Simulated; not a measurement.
Level of theory: DFT PBE, scalar-relativistic, plane waves, PAW. All cells share a 420 eV cutoff and Γ-centred k meshes spaced about 0.3 Å⁻¹ or finer (0.25 for metals, 2π included). These runs have no spin polarisation.

This relaxed NiMoIrPdW cell comes from a structure search over trial cells.

```cif
data_structure
_symmetry_space_group_name_H-M 'P 1'
_symmetry_Int_Tables_number 1
_cell_length_a 2.7709
_cell_length_b 2.7709
_cell_length_c 22.0196
_cell_angle_alpha 90.000
_cell_angle_beta 90.000
_cell_angle_gamma 120.000
_cell_volume 146.41
loop_
_atom_site_label
_atom_site_type_symbol
_atom_site_fract_x
_atom_site_fract_y
_atom_site_fract_z
_atom_site_occupancy
Ni1 Ni 0.33333 0.66667 0.85081 1
Ni2 Ni 0.66667 0.33333 0.14919 1
Mo1 Mo 0.66667 0.33333 0.76059 1
Mo2 Mo 0.33333 0.66667 0.23941 1
Pd1 Pd 0.33333 0.66667 0.05329 1
Pd2 Pd 0.66667 0.33333 0.94671 1
Ir1 Ir 0.33333 0.66667 0.65827 1
Ir2 Ir 0.66667 0.33333 0.34173 1
W1 W 0.33333 0.66667 0.44418 1
W2 W 0.66667 0.33333 0.55582 1
```

Q: Is it a true minimum?

A: As far as tested, yes. The phonons on a 3×3×1 q mesh of the computed 10-atom cell show no imaginary mode. (Phonon run: 12×12×2 k mesh, Gaussian smearing of 0.10 eV.) After random moves of the atoms it relaxes back. The optical modes at Γ run from 13 to 270 cm⁻¹. Around Ni lie 3 Mo at 2.55 Å, 3 Pd at 2.65 Å and 6 Ni at 2.77 Å; Mo has 3 Ni at 2.55 Å, 3 Ir at 2.76 Å and 6 Mo at 2.77 Å; Pd is surrounded by 3 Ni at 2.65 Å and 9 Pd at 2.77–2.84 Å; around Ir lie 3 Mo at 2.76 Å, 3 W at 2.77 Å and 6 Ir at 2.77 Å; W is surrounded by 3 Ir at 2.77 Å and 9 W at 2.77–2.93 Å.

These runs have no spin–orbit coupling, which can matter for Ir and W. Spin polarisation was left out, though Ni can carry moments; a magnetic state may lie lower. Phonons of metals hang on the k mesh and the smearing.

Wall time of the runs, where recorded: PBE cell relaxation (10 atoms), 3.3 min on one thread; PBE phonon run, 14 min on 15 threads. They ran on Intel Xeon Platinum 8259CL (Skylake/Cascade Lake). Launch command of the longer: `dft run input.yaml --threads 15 --pin off --max-ram 42240MiB --backend cpu --events-out ev --progress --plain --runs-dir out`. The times give a sense of scale, and aren't a controlled comparison. The hosts were shared, so the times are rough. The program was a development build.
